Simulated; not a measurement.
Put Zr₃TiB₄ in P-6m2 (No. 187): Zr on 2g and 1d; Ti on 1a; B on 2h and 2i. This trial cell of Zr₃TiB₄ was written down by chemical analogy.

The calculation used DFT PBE, scalar-relativistic, plane waves, PAW. Cutoff 420 eV, Γ-centred mesh, Gaussian smearing, no spin polarisation.

The zero of energy is the elements' standard structures at the same level; no fitted shifts are applied.

Question: Predict the relaxed structure.

Answer:

Space group P-6m2 (No. 187). a = 3.124 Å, b = 3.124 Å, c = 12.256 Å, α = 90.00°, β = 90.00°, γ = 120.00°
| atom | site | symmetry | x | y | z |
| --- | --- | --- | --- | --- | --- |
| Zr | 2g | 3m. | 0.0000 | 0.0000 | 0.7274 |
| Zr | 1d | -6m2 | 0.3333 | 0.6667 | 0.5000 |
| Ti | 1a | -6m2 | 0.0000 | 0.0000 | 0.0000 |
| B | 2h | 3m. | 0.3333 | 0.6667 | 0.8703 |
| B | 2i | 3m. | 0.6667 | 0.3333 | 0.8700 |

Around Zr on a site of symmetry 3m lie 6 B at 2.51 Å, 6 Zr at 3.12 Å, 3 Zr at 3.32 Å and 1 Ti at 3.34 Å; around Zr on a site of symmetry -6m2 lie 6 Zr at 3.12 Å and 6 Zr at 3.32 Å; Ti is surrounded by 12 B at 2.40–2.41 Å, 6 Ti at 3.12 Å and 2 Zr at 3.34 Å; B on its first site is surrounded by 3 B at 1.80 Å, 3 Ti at 2.40 Å and 3 Zr at 2.51 Å; 1 more site not described. Another local minimum with the same sites may exist.

Question: Where does its energy lie, and is it a metal?

Answer: The energy over the elements is −0.74 eV/atom and the gap on the 12×12×4 mesh of the 8-atom cell is 0 eV (a metal). A negative formation energy is needed for stability but isn't enough: competing phases decide.

The last run used Gaussian smearing of 0.10 eV. A later test with randomly moved atoms came back to the same energy, though modes that don't fit the test's cell weren't probed.

Wall times with 8 atoms in the input, where recorded: PBE single point, 16 s; PBE cell relaxation (2 runs), 18 to 77 s each. They ran on one thread of Intel Xeon Platinum 8488C (Sapphire Rapids). Launch command: `dft run input.yaml --threads 1 --pin off --max-ram 2560MiB --backend cpu --events-out ev --progress --plain --runs-dir out`. This isn't a like-for-like benchmark. The hosts were shared with other jobs. The program was a development build.
